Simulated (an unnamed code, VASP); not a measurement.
Ni in VASP and in the unnamed code

```
Ni
1.0
     3.93076    0.00000    0.00000
    -1.96538    3.40414    0.00000
     0.00000    0.00000    2.36405
Ni
3
Cartesian
  1.9654 3.4041 0.0000
  0.0000 2.2694 1.1820
  1.9654 1.1347 1.1820
```

Alike in both runs: functional PBEsol; k mesh 9 × 9 × 13; occupations fermi-dirac, width 0.1 eV; no spin polarisation.

The unnamed code relaxed the structure, and its values are those at the end. VASP's run is a single point on that final structure, the one shown.

|  | VASP | unnamed code |
| --- | --- | --- |
| version | VASP 6.6.1 | unnamed code |
| potentials or method | VASP PAW PBE potentials, release 64 (Ni) | plane waves (420 eV) with PAW, scalar-relativistic |
| plane-wave cutoff (eV) | 520 | 420 |
| valence electrons in the cell | 30 | 54 |

```csv
,VASP,unnamed code,unnamed code less VASP
pressure (GPa),0.0,0.0,-0.03
```

The functional is the same, so the differences come from potentials, cutoffs and numerics. The two sets of potentials don't hold the same shells in valence. The unnamed code warned: «pseudo_functional_mismatch».

Caveats: the PAW data sets were made with another functional, which shifts forces and pressure a little (VASP); the run has no spin polarisation. Spin polarisation is off, so any magnetic state and its effect on volume and gap are missing.

Run times:

- unnamed code: 17 s of wall time on 2 threads of an Intel Xeon Platinum 8375C (Ice Lake).

Each run was timed once on a host shared with other jobs, which can slow it. The unnamed code's time covers its whole relaxation, of 7 steps. The unnamed code was a development build. These times show the scale of the cost.
